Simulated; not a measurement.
Theory: DFT PBE, scalar-relativistic, plane waves, PAW. All cells share a 420 eV cutoff and Γ-centred k meshes spaced at most about 0.3 Å⁻¹ (about 0.25 or finer for metals, 2π included). No spin polarisation in the final relaxations.

These are static total energies at zero pressure.

Compare these two cells of CsH6, each relaxed at this level.

1.

```yaml
crystal:
  lattice:
    - [5.53361, 0.00000, 0.00000]
    - [-2.76681, 4.79225, 0.00000]
    - [0.00000, 0.00000, 9.17848]
  atoms:
    - { symbol: Cs, position: [0.00000, 0.00000, 0.00000] }
    - { symbol: H, position: [0.29138, 0.92167, 0.50000] }
    - { symbol: H, position: [0.07833, 0.36971, 0.50000] }
    - { symbol: H, position: [0.63029, 0.70862, 0.50000] }
    - { symbol: H, position: [0.92167, 0.29138, 0.50000] }
    - { symbol: H, position: [0.36971, 0.07833, 0.50000] }
    - { symbol: H, position: [0.70862, 0.63029, 0.50000] }
```

2.

```yaml
crystal:
  lattice:
    - [-4.24502, 4.24502, 4.24502]
    - [4.24502, -4.24502, 4.24502]
    - [4.24502, 4.24502, -4.24502]
  atoms:
    - { symbol: Cs, position: [0.00000, 0.00000, 0.00000] }
    - { symbol: H, position: [0.54455, 0.54455, 0.00000] }
    - { symbol: H, position: [0.45545, 0.45545, 0.00000] }
    - { symbol: H, position: [0.54455, 0.00000, 0.54455] }
    - { symbol: H, position: [0.45545, 0.00000, 0.45545] }
    - { symbol: H, position: [0.00000, 0.54455, 0.54455] }
    - { symbol: H, position: [0.00000, 0.45545, 0.45545] }
```

**Question.** Which is lower in energy, and by how much?

**Answer.** Cell 1 is lower, by 68 meV/atom. Cell 1 has space group P-62m (No. 189), 34.8 Å³/atom and no gap on its mesh; cell 2 has space group Im-3m (No. 229), 43.7 Å³/atom and no gap. Counting H atoms around Cs (those within 1.25 times the shortest such distance or 1.15 times the sum of covalent radii, 1.27 where that leaves under three; a plus sign parts nearer from farther groups; the shortest distance is added where it exceeds 1.18 times the sum of covalent radii), cell 1 has Cs 12+12 from 5.0 Å and cell 2 has Cs 6+6. Cell 1 and cell 2 both hold H–H pairs as short as in free H₂ molecules. In cell 1, around Cs lie 12 H at 4.95 Å and 6 Cs at 5.53 Å; around H lie 1 H at 0.75 Å, 2 H at 2.67 Å, 1 H at 2.79 Å, 2 H at 3.04 Å, 2 H at 3.23 Å, 2 H at 3.41 Å, 1 H at 3.54 Å, 2 H at 3.78 Å, 2 H at 4.90 Å and 2 Cs at 4.95 Å. In cell 2, Cs is surrounded by 6 H at 3.87 Å and 6 H at 4.62 Å; H is surrounded by 1 H at 0.76 Å, 1 Cs at 3.87 Å, 8 H at 4.28 Å and 1 Cs at 4.62 Å. Both come from invented guesses.

Weakly bound directions are ill-defined at this level, which has no dispersion term (P-62m, Im-3m), and this can change margins and order among such cells. With hydrogen, zero-point motion can shift such differences by 10 meV/atom or more. A magnetic state wasn't ruled out in cells without spin, among them P-62m, Im-3m. Cells relaxed within their symmetry can be saddle points.

Time and hardware: of two of the runs behind this (PBE cell relaxation; inputs of 7 atoms), the shorter took 26 s of wall time and the longer 89 s, on one thread of Intel Xeon at 2.5 GHz (Skylake/Cascade Lake). Launch command: `dft run input.yaml --threads 1 --pin off --max-ram 2560MiB --backend cpu --events-out ev --progress --plain --runs-dir out`. The hosts were shared with other jobs. The program was a development build.
